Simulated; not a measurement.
## Notes on a calculation: Zr (hcp)

**What was measured.** From a printed reference work, data compilation, for a bulk crystal of Zr at 298.15 K: lattice constant a 3.232 Å; lattice constant c 5.147 Å.

The results are compared with them further down.

Level of theory: DFT, r²SCAN, scalar-relativistic, no spin polarisation; plane waves to 500 eV with PAW datasets, Γ-centred 14×14×8 mesh, 0.05 eV Gaussian smearing; PAW files: the program's generated set soft_2.

Starting cell:

```
Zr
1.0
     3.23000    0.00000    0.00000
    -1.61500    2.79726    0.00000
     0.00000    0.00000    5.14539
Zr
2
Direct
  0.33333 0.66667 0.75000
  0.66667 0.33333 0.25000
```

The runs in order:

```csv
run,level,k-mesh,kind,V (Å³/atom),P (GPa),E − E(final) (meV/atom),gap on the mesh (eV)
1,"PBE, 420 eV",8×8×4,cell and atoms relaxed,23.47,0.0,–,metal
2,r²SCAN,14×14×8,"shape and atoms relaxed, volume fixed",23.47,0.2,0.0,metal
3,r²SCAN,14×14×8,"shape and atoms relaxed, volume fixed",23.57,-0.2,0.0,metal
4,r²SCAN,14×14×8,"shape and atoms relaxed, volume fixed",23.52,0.0,0.0,metal
```

Cell and atoms are those of this level's equilibrium.

The final structure (symmetry read at 0.01 Å). Symmetry: P6_3/mmc, No. 194, hexagonal system. Conventional cell: a = 3.248 Å, b = 3.248 Å, c = 5.150 Å, α = 90.00°, β = 90.00°, γ = 120.00°. Zr (site symmetry -6m2) is surrounded by 12 Zr at 3.19 to 3.25 Å. (Shells end 15 % past the nearest neighbour.)

```csv
atom,site,symmetry,x,y,z
Zr,2d,-6m2,0.3333,0.6667,0.7500
```

At the final geometry the gap, band path included, is zero (metallic). The runs in the table took roughly 1.3 core-minutes.

**Against experiment.** Against the measured lattice constant a of Zr, 3.232 Å (298.15 K; a printed reference work, data compilation), the calculated 3.248 Å is off by +0.5 %. Against the measured lattice constant c of Zr, 5.147 Å (298.15 K; a printed reference work, data compilation), the calculated 5.150 Å is off by +0.1 %. The calculation is for a static lattice, without zero-point motion or thermal expansion.
